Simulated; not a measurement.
**Structure search for Sr2Pb3WC2**

The calculation used an electronic-structure code, DFT PBE, scalar-relativistic, plane waves, PAW. All cells share a 420 eV cutoff and Γ-centred k meshes spaced at most about 0.3 Å⁻¹ (about 0.25 or finer for metals, 2π included). No spin polarisation.

Formation energies are uncorrected and refer to the elements' standard structures at the same level.

Temperature and zero-point effects are left out. The comparison covers the computed candidates alone. These runs have no spin–orbit coupling, which can matter for Pb and W. The reference form of C is held partly by dispersion forces, which this level lacks.

Invented guesses were relaxed alike, and ends that match in structure were merged. ΔE counts from the first row. Coordination counts Pb, Sr or W atoms around C (for each partner element, those within 1.25 times its shortest distance or 1.15 times the sum of covalent radii, where it is the nearest in units of that sum or under 1.3; a plus sign parts groups by distance over the sum of covalent radii).

```
#                                        reached from  type and space group  atoms  Å³/atom  coordination  ΔE (meV/atom)  gap on mesh (eV)
1  a relaxed cell, shaken at random and relaxed again            Pm (No. 6)      8     27.1         C 1+3              0              0.00
2                                         random cell       P-62m (No. 189)      8     27.1           C 1            381              0.00
3                                         random cell      P6/mmm (No. 191)      8     25.4           C 1            395              0.00
4                                         random cell        P6mm (No. 183)      8     25.7         C 1+6            559              0.00
```

The lowest: Space group Pm (No. 6), monoclinic, a = 5.360 Å, b = 5.286 Å, c = 7.858 Å, β = 102.8°. Around Sr on its first site lie 2 C at 2.79 Å, 4 Pb at 3.44–3.46 Å, 2 W at 3.62 Å, 2 Pb at 3.77 Å and 2 Sr at 4.19–4.28 Å; Sr on its second site has 2 C at 2.88 Å, 2 C at 3.15 Å, 2 Pb at 3.44 Å, 4 Pb at 3.81–3.93 Å, 2 W at 3.85 Å, 2 Pb at 4.16 Å and 2 Sr at 4.19–4.28 Å; Pb on its first site has 3 Pb at 3.10–3.19 Å, 1 W at 3.26 Å and 2 Sr at 3.46 Å; W is surrounded by 2 C at 2.04 Å, 3 Pb at 2.69–2.90 Å, 1 Pb at 3.26 Å, 2 C at 3.33 Å, 2 Sr at 3.62 Å and 2 Sr at 3.85 Å; around C lie 1 C at 1.31 Å, 1 W at 2.04 Å, 2 Sr at 2.79–2.88 Å, 1 Sr at 3.15 Å, 2 Pb at 3.21–3.33 Å and 1 W at 3.33 Å; 2 more sites not described. Its energy over the elements is +0.12 eV/atom. It can't be a ground state, since the elements alone are lower. An observed structure of this formula, if there is one, may be missing.

```
CELL_PARAMETERS angstrom
5.35979 0.00000 0.00000
0.00000 5.28553 0.00000
-1.74388 0.00000 7.66243
ATOMIC_POSITIONS crystal
Sr 0.22729 0.00000 0.72900
Sr 0.73433 0.00000 0.21901
Pb 0.81356 0.50000 0.59654
Pb 0.57911 0.50000 0.93573
Pb 0.24160 0.50000 0.38868
W 0.09419 0.50000 0.01012
C 0.15493 0.12347 0.06042
C 0.15493 0.87653 0.06042
```

The second: Space group P-62m (No. 189), hexagonal, a = 6.743 Å, c = 5.515 Å. Sr has 6 Pb at 3.41 Å, 3 Sr at 3.89 Å and 6 C at 3.95 Å; Pb has 1 W at 2.89 Å and 4 Sr at 3.41 Å; around W lie 2 C at 2.11 Å and 3 Pb at 2.89 Å; C has 1 C at 1.30 Å, 1 W at 2.11 Å, 1 W at 3.41 Å, 3 Pb at 3.58 Å and 6 Sr at 3.95 Å. Counting Pb, Sr or W atoms around C, the first has C 1+3 and the second has C 1. The first and the second both hold C–C pairs. Cells relaxed within their symmetry can be saddle points.

```yaml
crystal:
  lattice:
    - [6.74338, 0.00000, 0.00000]
    - [-3.37169, 5.83994, 0.00000]
    - [0.00000, 0.00000, 5.51506]
  atoms:
    - { symbol: Sr, position: [0.33333, 0.66667, 0.50000] }
    - { symbol: Sr, position: [0.66667, 0.33333, 0.50000] }
    - { symbol: Pb, position: [0.42918, 0.00000, 0.00000] }
    - { symbol: Pb, position: [0.00000, 0.42918, 0.00000] }
    - { symbol: Pb, position: [0.57082, 0.57082, 0.00000] }
    - { symbol: W, position: [0.00000, 0.00000, 0.00000] }
    - { symbol: C, position: [0.00000, 0.00000, 0.61793] }
    - { symbol: C, position: [0.00000, 0.00000, 0.38207] }
```

Some types were kept out of the candidates beforehand, so the set may lack a known form.
